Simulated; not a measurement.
## Mn started in the widest void in diamond Ge, 65 atoms, charge +4

These are results of DFT, PBEsol, PAW, plane waves, not measurements.

Command:

```sh
dft run in.yaml --threads 8 --pin off --max-ram 118750MiB --runs-dir r --events-out ev --progress --plain --backend cuda --devices 0, --max-vram 170GiB
```

The input less its lattice and atoms (starting moments on atoms near the defect: 1 μB in all):

```yaml
crystal:
  symmetry: { detect: false }
kpoints:
  mp_grid: { grid: [1, 1, 1], shift: [0.25, 0.25, 0.25] }
hamiltonian:
  xc: pbesol
total_charge: 4
magnetization:
  spin_polarized: true
scf:
  occupations: { method: fermi_dirac, width: 0.01 }
relax:
  f_tol: 0.03
  max_steps: 80
  escape_saddle: false
  adjacent_minimum: "off"
output:
  forces: true
  eigenvalues: true
  populations: true
  charged_corrections: { epsilon: 16 }
```

Start:

```xyz
65
Lattice="11.3512 0.0000 0.0000 0.0000 11.3512 0.0000 0.0000 0.0000 11.3512" Properties=species:S:1:pos:R:3 pbc="T T T"
Ge   11.3450    0.0466    0.0145
Ge   11.3265   11.3327    5.7044
Ge    0.0116    5.6546    0.0140
Ge   11.3327    5.6614    5.6825
Ge    5.6713   11.3378   11.3494
Ge    5.6972   11.3409    5.6968
Ge    5.6732    5.6793    0.0410
Ge    5.7108    5.6673    5.6535
Ge    1.4461    1.4261    1.4088
Ge    1.4002    1.3866    7.1003
Ge    1.4111    7.0787    1.4096
Ge    1.4024    7.1149    7.1026
Ge    7.0864    1.4032    1.4339
Ge    7.1029    1.4461    7.0695
Ge    7.1011    7.0819    1.4260
Ge    7.0797    7.0975    7.0810
Ge    2.8428    2.8406    0.0170
Ge    2.8570    2.8250    5.6832
Ge    2.8681    8.4922    0.0320
Ge    2.8326    8.5347    5.6617
Ge    8.5390    2.8490    0.0015
Ge    8.5224    2.7958    5.6688
Ge    8.5108    8.5423    0.0125
Ge    8.5389    8.5020    5.6616
Ge    4.2838    4.2475    1.4273
Ge    4.2346    4.2568    7.1206
Ge    4.2381    9.9273    1.3984
Ge    4.2407    9.9153    7.0742
Ge    9.9125    4.2514    1.4025
Ge    9.9316    4.2510    7.0928
Ge    9.9343    9.9340    1.4239
Ge    9.9525    9.9766    7.0777
Ge    2.8254   11.3494    2.8498
Ge    2.8380   11.3411    8.5283
Ge    2.8592    5.6908    2.8216
Ge    2.8501    5.6475    8.5036
Ge    8.5199   11.3272    2.8385
Ge    8.4894    0.0152    8.5417
Ge    8.5368    5.6700    2.8655
Ge    8.4861    5.6673    8.4734
Ge    4.2396    1.4346    4.2455
Ge    4.2329    1.4241    9.9219
Ge    4.2490    7.1042    4.2595
Ge    4.2711    7.0789    9.9488
Ge    9.9236    1.3880    4.2502
Ge    9.9261    1.3882    9.9608
Ge    9.9116    7.0704    4.2439
Ge    9.9431    7.0999    9.9205
Ge   11.3449    2.8325    2.8345
Ge   11.3337    2.8384    8.5537
Ge    0.0108    8.5016    2.8355
Ge    0.0048    8.5316    8.4992
Ge    5.6772    2.8188    2.8451
Ge    5.6576    2.8296    8.5306
Ge    5.6746    8.5280    2.8217
Ge    5.7012    8.5036    8.5165
Ge    1.4267    4.2676    4.2424
Ge    1.4129    4.2918    9.9437
Ge    1.4263    9.9577    4.2527
Ge    1.4702    9.9424    9.9554
Ge    7.0894    4.2302    4.2745
Ge    7.0903    4.2602    9.9276
Ge    7.0846    9.9539    4.2353
Ge    7.0846    9.9600    9.9504
Mn    4.2549    4.3030    4.2875
```

Steps:

| step | energy less the first (eV) | largest force component (eV/Å) |
| --- | --- | --- |
| start | 0.000 | 0.905 |
| 1 | -0.570 | 0.281 |
| 2 | -0.589 | 0.177 |
| 3 | -0.613 | 0.056 |
| 4 | -0.615 | 0.033 |
| 5 | -0.617 | 0.013 |

A structure on the way, about -0.57 eV from the start:

```xyz
65
Lattice="11.3512 0.0000 0.0000 0.0000 11.3512 0.0000 0.0000 0.0000 11.3512" Properties=species:S:1:pos:R:3 pbc="T T T"
Ge   11.3502   11.3460   11.3480
Ge   11.3229   11.3267    5.6750
Ge   11.3331    5.6680   11.3269
Ge    0.0096    5.6957    5.7059
Ge    5.6611   11.3367   11.3325
Ge    5.7032   11.3483    5.7117
Ge    5.7047    5.6949    0.0044
Ge    5.7321    5.7129    5.7115
Ge    1.4040    1.4027    1.4014
Ge    1.3549    1.3598    7.1394
Ge    1.3597    7.1336    1.3622
Ge    1.4044    7.1158    7.1097
Ge    7.1314    1.3702    1.3727
Ge    7.1063    1.4198    7.1119
Ge    7.1121    7.1066    1.4082
Ge    7.1388    7.1396    7.1423
Ge    2.8206    2.8188   11.3464
Ge    2.8081    2.7875    5.7230
Ge    2.8474    8.5267   11.3377
Ge    2.8296    8.5182    5.7027
Ge    8.5324    2.8514   11.3412
Ge    8.5265    2.8194    5.7059
Ge    8.5238    8.5197   11.3467
Ge    8.5346    8.5309    5.6697
Ge    4.2660    4.2510    1.3719
Ge    4.2392    4.2518    7.1443
Ge    4.2545    9.9182    1.4165
Ge    4.2592    9.9208    7.0991
Ge    9.9282    4.2536    1.4175
Ge    9.9366    4.2551    7.0958
Ge    9.9315    9.9220    1.4032
Ge    9.9363    9.9300    7.1169
Ge    2.8129   11.3406    2.8254
Ge    2.8469   11.3334    8.5310
Ge    2.8025    5.7198    2.7955
Ge    2.8210    5.7055    8.5154
Ge    8.5282   11.3337    2.8534
Ge    8.5175    0.0019    8.5186
Ge    8.5284    5.7031    2.8298
Ge    8.5297    5.6662    8.5284
Ge    4.2576    1.3661    4.2625
Ge    4.2557    1.4207    9.9150
Ge    4.2526    7.1359    4.2476
Ge    4.2587    7.0862    9.9361
Ge    9.9259    1.4169    4.2571
Ge    9.9349    1.3932    9.9320
Ge    9.9323    7.0871    4.2625
Ge    9.9244    7.1154    9.9219
Ge    0.0001    2.8171    2.8235
Ge   11.3439    2.8536    8.5362
Ge   11.3430    8.5235    2.8555
Ge    0.0021    8.5209    8.5266
Ge    5.7104    2.8004    2.8145
Ge    5.6994    2.8327    8.5246
Ge    5.7076    8.5231    2.8284
Ge    5.6690    8.5259    8.5402
Ge    1.3702    4.2530    4.2585
Ge    1.4205    4.2626    9.9283
Ge    1.4181    9.9233    4.2649
Ge    1.3953    9.9258    9.9280
Ge    7.1376    4.2480    4.2581
Ge    7.0983    4.2547    9.9307
Ge    7.0938    9.9300    4.2629
Ge    7.1113    9.9345    9.9321
Mn    4.2321    4.2889    4.2829
```

End:

```
Ge Mn
1.0
    11.35118    0.00000    0.00000
     0.00000   11.35118    0.00000
     0.00000    0.00000   11.35118
Ge Mn
64 1
Cartesian
  11.3468 11.3458 11.3494
  11.3338 11.3320 5.6550
  11.3338 5.6513 11.3357
  0.0086 5.6953 5.6985
  5.6524 11.3322 11.3356
  5.6965 0.0070 5.6989
  5.6967 5.6955 0.0105
  5.7182 5.7169 5.7203
  1.4062 1.4036 1.4075
  1.3503 1.3502 7.1402
  1.3501 7.1370 1.3535
  1.4191 7.1044 7.1081
  7.1385 1.3491 1.3523
  7.1060 1.4178 7.1079
  7.1058 7.1038 1.4222
  7.1391 7.1393 7.1431
  2.8248 2.8227 0.0046
  2.7962 2.7966 5.7576
  2.8547 8.5273 11.3467
  2.8334 8.5210 5.6973
  8.5282 2.8541 11.3456
  8.5238 2.8308 5.6970
  8.5189 8.5173 0.0055
  8.5280 8.5274 5.6712
  4.2546 4.2535 1.3823
  4.2594 4.2579 7.1323
  4.2565 9.9258 1.4299
  4.2573 9.9339 7.0934
  9.9276 4.2543 1.4295
  9.9344 4.2568 7.0930
  9.9303 9.9287 1.4128
  9.9306 9.9291 7.1072
  2.8249 0.0008 2.8268
  2.8547 11.3431 8.5303
  2.7970 5.7542 2.7991
  2.8334 5.6939 8.5252
  8.5282 11.3425 2.8574
  8.5191 0.0012 8.5215
  8.5234 5.6930 2.8353
  8.5284 5.6671 8.5305
  4.2543 1.3791 4.2574
  4.2563 1.4262 9.9291
  4.2593 7.1283 4.2613
  4.2572 7.0902 9.9377
  9.9280 1.4259 4.2575
  9.9304 1.4094 9.9321
  9.9341 7.0902 4.2606
  9.9305 7.1030 9.9332
  0.0030 2.8227 2.8261
  11.3436 2.8548 8.5306
  11.3435 8.5273 2.8584
  0.0024 8.5173 8.5216
  5.7562 2.7951 2.7987
  5.6950 2.8317 8.5246
  5.6950 8.5213 2.8353
  5.6679 8.5280 8.5315
  1.3798 4.2538 4.2562
  1.4281 4.2545 9.9297
  1.4280 9.9258 4.2586
  1.4107 9.9291 9.9322
  7.1308 4.2577 4.2620
  7.0909 4.2564 9.9367
  7.0909 9.9336 4.2598
  7.1053 9.9293 9.9335
  4.1941 4.1889 4.1926
```

Self-consistency was reached.

Time: 11 s of wall time on one NVIDIA GB200 with 8 processor threads, on a host shared with other runs; peak host memory 2.2 GiB.

Question: How much energy did the relaxation gain, and which atom moved most?

Answer: 0.62 eV in 5 steps, from a start with small random displacements (neighbours that lie too close to an added atom are first pushed off); atom 65 (Mn) moved 0.16 Å, the median atom 0.04 Å (drift of the whole cell removed).

The moment started at 1 μB and ended at 3.0 μB; no other spin state is shown. The one k point has no symmetry partners, which can distort the end along one axis.
